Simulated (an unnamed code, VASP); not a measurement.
**Si: VASP beside the unnamed code**

```
Si
1.0
     0.00000    2.72212    2.72212
     2.72212    0.00000    2.72212
     2.72212    2.72212    0.00000
Si
2
Direct
  0.00000 0.00000 0.00000
  0.25000 0.25000 0.25000
```

The cell was built by a generator and needn't be a form met in nature.

Alike in both runs: functional r2SCAN; k mesh 10 × 10 × 10; occupations gaussian, width 0.02 eV; no spin polarisation.

The unnamed code relaxed the structure, and its values are those at the end. VASP's run is a single point on that final structure, the one shown.

```csv
,VASP,unnamed code
version,VASP 6.6.1,unnamed code
potentials or method,"VASP PAW PBE potentials, release 64 (Si)","scalar-relativistic, plane waves, PAW"
plane-wave cutoff (eV),520,500
valence electrons in the cell,8,8
```

|  | VASP | unnamed code | unnamed code less VASP |
| --- | --- | --- | --- |
| gap on the k mesh at the Fermi level (eV) | 0.79 | 0.78 | -0.015 |
| least direct gap on the mesh (eV) | 2.76 | 2.74 | -0.016 |
| pressure (GPa) | -0.2 | 0.0 | +0.24 |

Caveats: the PAW data sets were made with another functional, which shifts forces and pressure a little (VASP). A k mesh can miss the band edges. r2SCAN opens gaps a little over a GGA but as a rule still falls short of measured ones.

Cost of the runs:

|  | VASP | unnamed code |
| --- | --- | --- |
| wall time | not given | 3.8 s |
| run on | 1 core | 2 threads |
| processor | Intel Xeon Platinum 8488C (Sapphire Rapids) | Intel Xeon Platinum 8488C (Sapphire Rapids) |
| launch command | `mpirun -np 1 vasp_std > vasp.out` | `dft run input.yaml --threads 2 --pin off --max-ram 5120MiB --backend cpu --events-out ev --progress --plain --runs-dir out` |

Each run was timed once on a host shared with other jobs, which can slow it. The unnamed code's time covers its whole relaxation, of 4 steps. The unnamed code was a development build. These times show the scale of the cost.
